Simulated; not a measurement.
Theory: DFT PBE, scalar-relativistic, plane waves, PAW. All cells share a 420 eV cutoff and Γ-centred k meshes spaced at most about 0.3 Å⁻¹ (about 0.25 or finer for metals, 2π included). No spin polarisation.

Temperature and zero-point effects are left out.

Compare these two cells of AlGa₂Sb₃, each relaxed at this level.

A.

```cif
data_structure
_symmetry_space_group_name_H-M 'I-4m2'
_symmetry_Int_Tables_number 119
_cell_length_a 4.3974
_cell_length_b 4.3974
_cell_length_c 18.6477
_cell_angle_alpha 90.000
_cell_angle_beta 90.000
_cell_angle_gamma 90.000
_cell_volume 360.59
loop_
_atom_site_label
_atom_site_type_symbol
_atom_site_symmetry_multiplicity
_atom_site_Wyckoff_symbol
_atom_site_fract_x
_atom_site_fract_y
_atom_site_fract_z
_atom_site_occupancy
Al1 Al 2 c 0.00000 0.50000 0.25000 1
Ga1 Ga 4 f 0.50000 0.00000 0.41689 1
Sb1 Sb 2 a 0.00000 0.00000 0.00000 1
Sb2 Sb 4 e 0.50000 0.50000 0.16657 1
```

B.

```cif
data_structure
_symmetry_space_group_name_H-M 'P6_3mc'
_symmetry_Int_Tables_number 186
_cell_length_a 4.3826
_cell_length_b 4.3826
_cell_length_c 21.6655
_cell_angle_alpha 90.000
_cell_angle_beta 90.000
_cell_angle_gamma 120.000
_cell_volume 360.39
loop_
_atom_site_label
_atom_site_type_symbol
_atom_site_symmetry_multiplicity
_atom_site_Wyckoff_symbol
_atom_site_fract_x
_atom_site_fract_y
_atom_site_fract_z
_atom_site_occupancy
Al1 Al 2 b 0.66667 0.33333 0.83320 1
Ga1 Ga 2 b 0.66667 0.33333 0.16677 1
Ga2 Ga 2 b 0.66667 0.33333 0.50037 1
Sb1 Sb 2 b 0.66667 0.33333 0.29141 1
Sb2 Sb 2 b 0.66667 0.33333 0.62492 1
Sb3 Sb 2 b 0.66667 0.33333 0.95822 1
```

**Question.** Which would you expect to be lower, and how large is the difference?

**Answer.** A is lower, by 10 meV/atom. A has Al and Ga ordered on zinc blende sites, space group I-4m2 (No. 119), 30.0 Å³/atom and a gap of 0.16 eV on its mesh; B has Al and Ga ordered on wurtzite sites, space group P6_3mc (No. 186), 30.0 Å³/atom and no gap. In A, Al is surrounded by 4 Sb at 2.69 Å; Ga is surrounded by 4 Sb at 2.69 Å; Sb on a site of symmetry -4m2 has 4 Ga at 2.69 Å; 1 more site not described. In B, Al has 4 Sb at 2.69–2.71 Å; around Ga on its first site lie 4 Sb at 2.69–2.70 Å; Sb on its first site is surrounded by 3 Al at 2.69 Å and 1 Ga at 2.70 Å; 3 more sites not described. Both come from invented guesses. Shaken at random and relaxed again, B came back.

The k mesh leaves some 4 meV/atom of noise in the energy of each metallic cell. Spin–orbit coupling, which can matter for Sb, is left out. Kohn–Sham gaps at this level usually fall short of measured ones. The missing spin–orbit coupling can work the other way here. The zero gap of P6_3mc may come from the functional, which often closes small gaps. Cells without such a test can be saddle points.
